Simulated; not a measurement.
Method: DFT PBE, scalar-relativistic, plane waves, PAW. All cells share a 420 eV cutoff and Γ-centred k meshes spaced about 0.3 Å⁻¹ or finer (0.25 for metals, 2π included). No spin polarisation.

Relaxed structures of Zr3H, with energies over the first row. Coordination counts Zr atoms around H (those within 1.25 times the shortest such distance or 1.15 times the sum of covalent radii).

```tsv
#	form	sites	V (Å³/atom)	coordination	ΔE (meV/atom)
1	P3m1	Zr 1a, 1b, 1c; H 1a	18.4	H 4	0
2	P6_3mc	Zr 2b, 2b, 2b; H 2b	18.4	H 4	6
3	P6_322	Zr 6g; H 2c	17.9	H 6	30
4	P6_3/mmc	Zr 4f, 2d; H 2a	17.8	H 6	32
5	Cmcm	Zr 4c, 8f; H 4c	17.7	H 6	98
```

A further structure, relaxed alike:

```xyz
4
Lattice="3.1893 0.0000 0.0000 -1.5947 2.7620 0.0000 0.0000 0.0000 8.1702" Properties=species:S:1:pos:R:3 pbc="T T T"
Zr    0.0000    1.8414    7.9041
Zr    1.5947    0.9207    2.2686
Zr    1.5947    0.9207    5.2034
H     0.0000    0.0000    6.4918
```

Task: Place it among the others.

Result: It falls between rows 4 and 5, 74 meV/atom above row 1, with space group P3m1 (No. 156) and 18.0 Å³/atom. Counting Zr atoms around H, this cell has H 6 and row 1 has H 4. Around Zr on its first site lie 3 H at 2.32 Å and 12 Zr at 3.13–3.27 Å; around Zr on its second site lie 1 Zr at 2.93 Å and 9 Zr at 3.13–3.19 Å; Zr on its third site has 3 H at 2.25 Å, 1 Zr at 2.93 Å and 9 Zr at 3.19–3.27 Å; H has 6 Zr at 2.25–2.32 Å.

The k mesh leaves some 4 meV/atom of noise in the energy of each metallic cell. With hydrogen, zero-point motion can shift such differences by 10 meV/atom or more. Trial moments fell under 0.15 μB along the way in P3m1, P6_3mc, P6_322, P6_3/mmc and Cmcm; another start might hold them. With atoms moved at random, row 2 (by 13 meV/atom) and row 3 (by 14 meV/atom) fell into a lower structure. Row 1, row 4, row 5 and the further cell had no clear such test and can be saddle points.

Wall-clock times with 4 to 8 atoms in the input, where recorded: PBE single point (6 runs), 4.4 to 28 s each; PBE cell relaxation (6 runs), 33 s to 2.3 min each. They ran on one thread of Intel Xeon 6975P-C (Granite Rapids). Launch command: `dft run input.yaml --threads 1 --pin off --max-ram 2560MiB --backend cpu --events-out ev --progress --plain --runs-dir out`. This isn't a like-for-like benchmark. The hosts were shared with other jobs. The program was a development build.
